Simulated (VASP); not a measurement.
# MoTe₂: options of its dispersion term

MoTe₂, P6_3/mmc (no. 194), 6 atoms in the cell. PBE with D2; PAW potentials Te, Mo_sv (PBE set). VASP 6.6.1.

Wanted: energy within 2 meV/atom; pressure within 0.1 GPa.

POSCAR:
```
Te2Mo
1.0
    3.5182000000      0.0000000000      0.0000000000
   -1.7591000000      3.0468505756      0.0000000000
    0.0000000000      0.0000000000     13.9736000000
Te Mo
4 2
Direct
    0.6666666667      0.3333333333      0.3790000000
    0.3333333333      0.6666666667      0.8790000000
    0.6666666667      0.3333333333      0.1210000000
    0.3333333333      0.6666666667      0.6210000000
    0.6666666667      0.3333333333      0.7500000000
    0.3333333333      0.6666666667      0.2500000000
```

## Inputs of the D2 term

| Inputs of the D2 term | Energy less reference (meV/atom) | Pressure (GPa) | SCF iterations |
|---|---|---|---|
| default | 0.0 | 1.07 | 18 |
| VDW_RADIUS = 15 | 5.7 | 1.15 | 18 |
| VDW_RADIUS = 25 | 1.1 | 1.09 | 18 |
| VDW_RADIUS = 80 | -0.1 | 1.07 | 18 |
| VDW_S6 = 0.6 | 85.7 | 1.45 | 18 |
| VDW_D = 15.0 | -29.8 | 0.79 | 18 |
| VDW_D = 30.0 | 21.3 | 1.00 | 18 |

Chosen: default.

## The input

INCAR:
```
  PREC = Accurate
  ENCUT = 520
  EDIFF = 1E-7
  ISMEAR = 0
  SIGMA = 0.02
  LREAL = F
  LASPH = T
  ALGO = Normal
  NELM = 100
  ISIF = 2
  LWAVE = F
  LCHARG = F
  IVDW = 1
```

KPOINTS:
```
k-points
0
Gamma
  6 6 2
```

Commands:
```
cat potpaw_PBE.64/Te/POTCAR potpaw_PBE.64/Mo_sv/POTCAR > POTCAR
mpirun -np 1 vasp_std > vasp.out
```

Limits: the k mesh, the cutoff and the smearing weren't tested, and some of these options change the model, not its accuracy.

The chosen input took VASP 6.6.1 52 s on 1 core (AMD EPYC 9R45 (Zen 5)), a shared host.
